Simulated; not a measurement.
Computed with DFT PBE, scalar-relativistic, plane waves, PAW. All cells share a 420 eV cutoff and Γ-centred k meshes spaced at most about 0.3 Å⁻¹ (about 0.25 or finer for metals, 2π included). No spin polarisation.

Each guess is relaxed in cell and atoms at zero pressure, on a coarse mesh first where it starts far from rest and then on a converged one. The steps can't lower the symmetry of the start, but it can rise. Energies are static (0 K, no zero-point motion).

Two unrelaxed guesses for RbGa₃Te₂:

A.

```xyz
6
Lattice="3.1002 1.7899 4.5138 -3.1002 1.7899 4.5138 0.0000 -3.5798 4.5138" Properties=species:S:1:pos:R:3 pbc="T T T"
Rb    0.0000    0.0000    0.0000
Ga    0.0000   -1.7899    2.2569
Ga   -1.5501    0.8950    2.2569
Ga    1.5501    0.8950    2.2569
Te    0.0000    0.0000    5.0686
Te    0.0000    0.0000    8.4729
```

B.

```xyz
6
Lattice="4.9967 0.0000 0.0000 0.0000 4.9967 0.0000 0.0000 0.0000 7.1890" Properties=species:S:1:pos:R:3 pbc="T T T"
Rb    0.0000    0.0000    3.5945
Ga    0.0000    2.4983    0.0000
Ga    2.4983    0.0000    0.0000
Ga    2.4983    2.4983    0.0000
Te    2.4983    2.4983    5.0857
Te    2.4983    2.4983    2.1033
```

Task: Which guess leads to the lower structure, and by how much?

Result: A ends lower, by 154 meV/atom. A: R-3m at 25.0 Å³/atom → R-3m at 34.7 Å³/atom; B: P4/mmm at 29.9 Å³/atom → P4/mmm at 37.1 Å³/atom. Counting Te atoms around Ga and Rb (those within 1.25 times the shortest such distance or 1.15 times the sum of covalent radii; the shortest distance is added where it is long for a bond; a slash parts the counts of unlike sites), the end of A has Rb 6, Ga 4 from 3.3 Å and the end of B has Rb 8, Ga 2/4 from 3.7 Å. End of A. Conventional cell: a = 5.352 Å, c = 25.198 Å. Rb has 6 Te at 3.85 Å and 6 Ga at 4.47 Å; Ga is surrounded by 4 Ga at 2.68 Å, 4 Te at 3.29 Å and 2 Rb at 4.47 Å; Te has 6 Ga at 3.29 Å, 1 Te at 3.82 Å and 3 Rb at 3.85 Å. End of B. Conventional cell: a = 5.092 Å, c = 8.579 Å. Rb has 8 Te at 3.92 Å; around Ga on a site of symmetry mmm lie 2 Ga at 2.55 Å; Te is surrounded by 1 Ga at 2.73 Å, 1 Te at 3.11 Å, 4 Ga at 3.74 Å and 4 Rb at 3.92 Å; 1 more site not described.

Ends held by symmetry can be saddle points. Neither end is the lowest form computed: that has space group Cmmm (No. 65) and lies 49 meV/atom below the better end. These runs have no spin–orbit coupling, which can matter for Te. Some structure types and database cells were kept out of the candidates from the start, so a known form may be missing.
